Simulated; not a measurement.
# Notes on H2S

```xyz
3
Lattice="0.0000 2.8639 2.8639 2.8639 0.0000 2.8639 2.8639 2.8639 0.0000" Properties=species:S:1:pos:R:3 pbc="T T T"
S     0.0000    0.0000    0.0000
H     1.4319    1.4319    1.4319
H     4.2958    4.2958    4.2958
```

Single point with PBE, no spin polarisation. Cutoff 420 eV, PAW datasets, 10×10×10 Γ-centred k mesh, gaussian filling (width 0.0374 eV).

- Charges: Bader charges in e: H +0.15, S -0.31. In the mean H gives up most and S takes most.
- Electronic structure: It is a metal, with about 1.3 states/eV a cell as the mean within 0.25 eV of the Fermi level, mostly S p (93 %).
- Stress: The pressure is -15.5 GPa (compression positive), so with the atoms held at these fractions the cell would first shrink.
- Formation energy: 1.45 eV an atom against the elements' usual phases (free molecules for gases, crystals otherwise, with no correction for O₂ or N₂), so at this geometry it isn't bound against them. Relaxing would lower it.

Origin: a known structure type with other elements, at an estimated volume, so it need not be a known compound. Caveats: many states at the Fermi level without spin polarisation, so a magnetic state may lie lower; atoms or cell far from equilibrium.

The run behind this (3 atoms in its input) needed 12 s (wall time) on one thread (processor not recorded). The program was a development build.
